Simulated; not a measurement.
## Ga, omega (AlB2-type): geometry optimisation

Theory: DFT, PBE, plane waves (420 eV) with PAW, scalar-relativistic.

k-point mesh 8×8×11, Fermi-Dirac smearing 0.1 eV, no spin polarisation. Cell and atoms relax.

Starting structure:

```xyz
3
Lattice="4.8020 0.0000 0.0000 -2.4010 4.1587 0.0000 0.0000 0.0000 2.9436" Properties=species:S:1:pos:R:3 pbc="T T T"
Ga    0.0000    0.0000    0.0000
Ga    0.0000    2.7725    1.4718
Ga    2.4010    1.3862    1.4718
```

Task: The pressure at the start is -0.8 GPa. By how much does the volume change?

Result: From 19.59 to 19.30 Å³ per atom, -1.5 %. The final cell has a = 4.707 Å, c = 3.017 Å (c/a = 0.641).

Task: How much energy does the relaxation gain?

Result: 2.5 meV per atom.

Path of the relaxation (the plane waves are chosen anew near the end, which can shift the energy a little):

```csv
step,E − E(final) (meV/atom),V (Å³/atom),P (GPa),max force (eV/Å)
0,2.45,19.595,-0.75,0.000
1,1.47,19.290,-0.07,0.000
2,1.20,19.228,0.09,0.000
3,0.52,19.537,-0.58,0.000
4,-0.08,19.294,0.03,0.000
5,-0.10,19.297,0.00,0.000
6,0.00,19.297,0.00,0.000
```

Cost: the PBE relaxation behind this (3 atoms in its input) took 43 s (wall time) on one thread of Intel Xeon Platinum 8259CL (Skylake/Cascade Lake). The command was `dft run input.yaml --threads 1 --pin off --max-ram 3584MiB --backend cpu --events-out ev --progress --plain --runs-dir out`. The host was shared with other jobs. The program was a development build.
